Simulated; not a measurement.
# Relaxing Pt2Rh

The calculation used an electronic-structure code, DFT PBE, scalar-relativistic, plane waves, PAW. Cutoff 420 eV, Γ-centred k mesh, Gaussian smearing, no spin polarisation in the final step.

This is the end of a relaxation of cell and atoms.

```
CELL_PARAMETERS angstrom
0.00000 3.66621 3.66621
3.66621 0.00000 3.66621
3.66621 3.66621 0.00000
ATOMIC_POSITIONS crystal
Rh 0.00000 0.00000 0.00000
Rh 0.25000 0.25000 0.25000
Pt 0.62500 0.62500 0.62500
Pt 0.12500 0.62500 0.62500
Pt 0.62500 0.62500 0.12500
Pt 0.62500 0.12500 0.62500
```

Formation energies are uncorrected and refer to the elements' standard structures at the same level.

Question: What space group does it have?

Answer: Fd-3m (No. 227). Conventional cell: a = 7.332 Å. Rh has 12 Pt at 3.04 Å and 4 Rh at 3.18 Å; Pt is coordinated by 6 Pt at 2.59 Å and 6 Rh at 3.04 Å.

Question: What is its formation energy per atom?

Answer: 0.41 eV/atom.

Question: Is it a metal?

Answer: Yes, bands cross the Fermi level on the 10×10×10 mesh.

The final run used a 10×10×10 mesh on its 6-atom cell and 0.10 eV smearing. For metals, differences of a few meV/atom aren't resolved. Spin–orbit coupling is left out. The cell came from a trial start, so Pt2Rh may not exist in this structure.

Cost: 5 runs of about 16 core-minutes in all, on Arm Neoverse V2 (shared hosts).